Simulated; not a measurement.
# What a trial cell of Hf₄B₃ relaxes into

Level of theory: DFT PBE, scalar-relativistic, plane waves, PAW. Cutoff 420 eV, Gaussian smearing, Γ-centred meshes. Cell and atoms relax first on a coarse mesh, the cell is then made exact in the group found at 0.06 to 0.08 Å, and last on a converged mesh; the steps can't lower the symmetry of their start. No spin polarisation.

The guess for Hf₄B₃ was proposed by analogy with related compounds (I-43d, No. 220). Its size is a guess.

```
Hf B
1.0
    -3.64150    3.64150    3.64150
     3.64150   -3.64150    3.64150
     3.64150    3.64150   -3.64150
Hf B
8 6
Cartesian
  1.2163 4.8578 -1.2163
  -1.2163 1.2163 4.8578
  4.8578 -1.2163 1.2163
  0.6045 0.6045 0.6045
  3.0370 0.6045 -0.6045
  -0.6045 3.0370 0.6045
  0.6045 -0.6045 3.0370
  2.4252 2.4252 2.4252
  0.9104 0.0000 5.4623
  5.4623 0.9104 0.0000
  2.7311 0.0000 1.8208
  0.0000 5.4623 0.9104
  0.0000 1.8207 2.7311
  1.8208 2.7311 0.0000
```

Formation energies are uncorrected and refer to the elements' standard structures at the same level.

**Question.** Which structure results?

**Answer.** The symmetry stays I-43d (No. 220). The volume per atom grows by 7.2 %, from 13.8 to 14.8 Å³. The shortest distance goes from 2.52 Å (Hf–B) to 2.39 Å (Hf–B). Conventional cell: a = 7.453 Å. Hf is surrounded by 3 B at 2.39 Å, 3 B at 2.79 Å and 3 Hf at 2.99 Å; B has 4 Hf at 2.39 Å and 4 Hf at 2.79 Å.

```yaml
crystal:
  lattice:
    - [-3.72674, 3.72674, 3.72674]
    - [3.72674, -3.72674, 3.72674]
    - [3.72674, 3.72674, -3.72674]
  atoms:
    - { symbol: Hf, position: [0.50000, 0.00000, 0.88368] }
    - { symbol: Hf, position: [0.88368, 0.50000, 0.00000] }
    - { symbol: Hf, position: [0.00000, 0.88368, 0.50000] }
    - { symbol: Hf, position: [0.11632, 0.11632, 0.11632] }
    - { symbol: Hf, position: [0.00000, 0.38368, 0.50000] }
    - { symbol: Hf, position: [0.50000, 0.00000, 0.38368] }
    - { symbol: Hf, position: [0.38368, 0.50000, 0.00000] }
    - { symbol: Hf, position: [0.61632, 0.61632, 0.61632] }
    - { symbol: B, position: [0.75000, 0.87500, 0.12500] }
    - { symbol: B, position: [0.12500, 0.75000, 0.87500] }
    - { symbol: B, position: [0.25000, 0.62500, 0.37500] }
    - { symbol: B, position: [0.87500, 0.12500, 0.75000] }
    - { symbol: B, position: [0.62500, 0.37500, 0.25000] }
    - { symbol: B, position: [0.37500, 0.25000, 0.62500] }
```

**Question.** How does it come out in energy, and is it a metal?

**Answer.** The energy over the elements is −0.43 eV/atom. The gap on the 6×6×6 mesh of the 14-atom cell is 0 eV (a metal).

The last run used Gaussian smearing of 0.10 eV. Spin–orbit coupling, which can matter for Hf, is left out. A structure relaxed within its symmetry needn't be a true minimum. Another cell of the same search, in P-3m1, lies 203 meV/atom lower, so this cell isn't the stable form at this level.

Cost: 3 of the runs behind this (PBE cell relaxation; inputs of 14 atoms) took 53 s to 3.7 min of wall time each, on one thread of AMD EPYC 7R43 (Zen 3). Launch command: `dft run input.yaml --threads 1 --pin off --max-ram 2560MiB --backend cpu --events-out ev --progress --plain --runs-dir out`. The hosts were shared with other jobs. The program was a development build.
